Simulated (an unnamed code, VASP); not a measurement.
C in VASP and in the unnamed code

Contents of POSCAR:

```
C
1.0
    4.4554321148      0.0000000000      0.0000000000
    0.0000000000      4.4554321148      0.0000000000
    0.0000000000      0.0000000000      4.4554321148
C
8
Direct
    0.5000000000      0.5000000000      0.5000000000
    0.0000000000      0.0000000000      0.0000000000
    0.2500000000      0.0000000000      0.5000000000
    0.5000000000      0.2500000000      0.0000000000
    0.5000000000      0.7500000000      0.0000000000
    0.7500000000      0.0000000000      0.5000000000
    0.0000000000      0.5000000000      0.7500000000
    0.0000000000      0.5000000000      0.2500000000
```

The input INCAR.step1:

```
SYSTEM = C
ALGO     = Normal         ! electronic algorithm
EDIFF    = 1E-4           ! SCF threshold, eV
ENCUT    = 600            ! plane-wave cutoff, eV
GGA      = PE             ! functional
ISMEAR   = 0              ! smearing method
LASPH    = .TRUE.         ! aspherical terms in the spheres
LCHARG   = .FALSE.        ! write CHGCAR
LREAL    = .FALSE.        ! projectors in reciprocal space
LWAVE    = .TRUE.         ! write WAVECAR
NELM     = 100            ! most SCF steps
PREC     = Accurate       ! precision mode
SIGMA    = 0.1            ! smearing width, eV
```

File INCAR.step2:

```
SYSTEM = C
ALGO     = Normal         ! electronic algorithm
EDIFF    = 1E-6           ! SCF threshold, eV
EDIFFG   = -0.04          ! ionic threshold
ENCUT    = 600            ! plane-wave cutoff, eV
IBRION   = 2              ! ionic algorithm
ISIF     = 3              ! what is computed and relaxed
ISMEAR   = 0              ! smearing method
ISTART   = 1            
LASPH    = .TRUE.         ! aspherical terms in the spheres
LCHARG   = .FALSE.        ! write CHGCAR
LMIXTAU  = .TRUE.       
LREAL    = .FALSE.        ! projectors in reciprocal space
LWAVE    = .FALSE.        ! write WAVECAR
METAGGA  = R2SCAN         ! meta-GGA
NELM     = 100            ! most SCF steps
NSW      = 90             ! ionic steps
PREC     = Accurate       ! precision mode
SIGMA    = 0.1            ! smearing width, eV
```

The input KPOINTS:

```
k-points
0
G
  4 4 4
  0 0 0
```

Input for the unnamed code:

```yaml
crystal:
  lattice:
    - [4.4554321148, 0.0, 0.0]
    - [0.0, 4.4554321148, 0.0]
    - [0.0, 0.0, 4.4554321148]
  atoms:
    - { symbol: C, position: [0.5, 0.5, 0.5] }
    - { symbol: C, position: [0.0, 0.0, 0.0] }
    - { symbol: C, position: [0.25, 0.0, 0.5] }
    - { symbol: C, position: [0.5, 0.25, 0.0] }
    - { symbol: C, position: [0.5, 0.75, 0.0] }
    - { symbol: C, position: [0.75, 0.0, 0.5] }
    - { symbol: C, position: [0.0, 0.5, 0.75] }
    - { symbol: C, position: [0.0, 0.5, 0.25] }
basis:
  ecutwfc: 500
kpoints:
  mp_grid: { grid: [4, 4, 4] }
hamiltonian:
  xc: r2scan
scf:
  occupations: { method: gaussian, width: 0.1 }
  lower_state_search: "off"
output:
  forces: true
  stress: true
  eigenvalues: true
relax:
  adjacent_minimum: "off"
  f_tol: 0.04
  max_steps: 70
  cell: { stress_tol: 0.4 }
```

Alike in both runs: task relaxation of cell and atoms; functional r2SCAN; k mesh 4 × 4 × 4; occupations gaussian, width 0.1 eV; no spin polarisation.

```csv
,VASP,unnamed code
version,VASP 6.6.1,unnamed code
potentials or method,"VASP PAW PBE potentials, release 64 (C)","scalar-relativistic, plane waves, PAW"
plane-wave cutoff (eV),600,500
valence electrons in the cell,32,32
```

The unnamed code gave:

- gap on the k mesh at the Fermi level, each at its own relaxed structure (eV): none
- relaxed volume (Å³/atom): 7.32
- relaxed cell length with the largest relative difference (Å): 3.884
- energy change over the relaxation (meV/atom): -412

Q: What did VASP give for the same quantities?

A: gap on the k mesh at the Fermi level, each at its own relaxed structure (eV): none; relaxed volume (Å³/atom): 7.32; relaxed cell length with the largest relative difference (Å): 3.883; energy change over the relaxation (meV/atom): -415.

A gap of «none» marks a metal or a gap that the smearing closes.

Caveats: the volume moved by over 15 %; the PAW data sets were made with another functional, which shifts forces and pressure a little (VASP).
